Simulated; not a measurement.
A series in volume per atom on ZnS

Results calculated with an electronic-structure code, not measured. Periodic Kohn-Sham DFT of a crystal at fixed atoms; pressure and stress are positive in compression; the energy is the free energy less that of spherical unpolarised free atoms; site moments are those in the method's own spheres, positive along +z.

Cell of the first row (space group Fm-3m, No. 225):
```
ZnS
1.0
      0.0000     2.5085     2.5085
      2.5085     0.0000     2.5085
      2.5085     2.5085     0.0000
Zn S
1 1
Direct
  0.00000 0.00000 0.00000
  0.50000 0.50000 0.50000
```

Settings of every row: method all-electron LAPW; functional PBE; relativity scalar; k mesh 15x15x15; filling fermi-dirac; smearing width 0.05 eV; basis error target 1 meV/atom; nucleus gaussian.

Atom start moment: 0 on all atoms.

Limits: the cell comes from a prototype or a list of computed structures and needn't be the stable phase.

```csv
row,volume per atom (Å³),energy less free atoms (eV/atom),pressure (GPa)
1,15.784,-3.0883,5.005
2,16.2,-3.0977,2.352
3,16.615,?,?
4,17.03,-3.0982,-1.972
5,17.446,-3.0907,-3.725
```

Question: what energy less free atoms and pressure should row 3 give?

Worked fit of energy less free atoms. Take u = (V_r/V)^(2/3) − 1 with V_r = 16.615 Å³ an atom, which is twice the finite (Eulerian) strain; such expansions in the strain, on which the Birch-Murnaghan equation of state is built, carry the rest volume and the bulk modulus. The shown rows have u = 0.0348, 0.01701, -0.01631, -0.03201. Least squares give energy less free atoms = −3.10074 + 0.0079 × u + 10.048 × u² eV/atom; a straight line predicts inner rows, each left out in turn, worse (root mean square 0.0065 against 2.8e-06 eV/atom). All shown rows lie on it to the printed digit. Its lowest point lies at u = -0.0004, or V = 16.62 Å³ an atom, and the curvature there gives the bulk modulus at fixed shape and fractions, B = (4/9)(1 + u)² E″(u)/V = 86 GPa. The withheld row has u = 0, so the fit gives −3.10074 + 0.0079 × (0) + 10.048 × (0)² = -3.1007 eV/atom.

The calculation gave -3.1007 eV/atom. The fit meets it to the printed digit.

Worked fit of pressure. Take u = (V_r/V)^(2/3) − 1 with V_r = 16.615 Å³ an atom, which is twice the finite (Eulerian) strain; such expansions in the strain, on which the Birch-Murnaghan equation of state is built, carry the rest volume and the bulk modulus. The shown rows have u = 0.0348, 0.01701, -0.01631, -0.03201. Least squares give pressure = 0.0406 + 129.601 × u + 374.56 × u² GPa; a straight line predicts inner rows, each left out in turn, worse (root mean square 0.24 against 0.0038 GPa). The rows lie off it by 0.001, -0.001, 0.002, -0.001. The pressure vanishes at u = -0.0003, or V = 16.62 Å³ an atom, and there the bulk modulus at fixed shape and fractions is B = −V dP/dV = (2/3)(1 + u) dP/du = 86.2 GPa. The withheld row has u = 0, so the fit gives 0.0406 + 129.601 × (0) + 374.56 × (0)² = 0.041 GPa.

The calculation gave 0.041 GPa. The fit meets it to the printed digit.

Time and hardware: 5 timed runs behind this (inputs of 2 atoms) took 19 to 26 s of wall time each (median 20 s), on one thread (processor not recorded). The program was a development build.
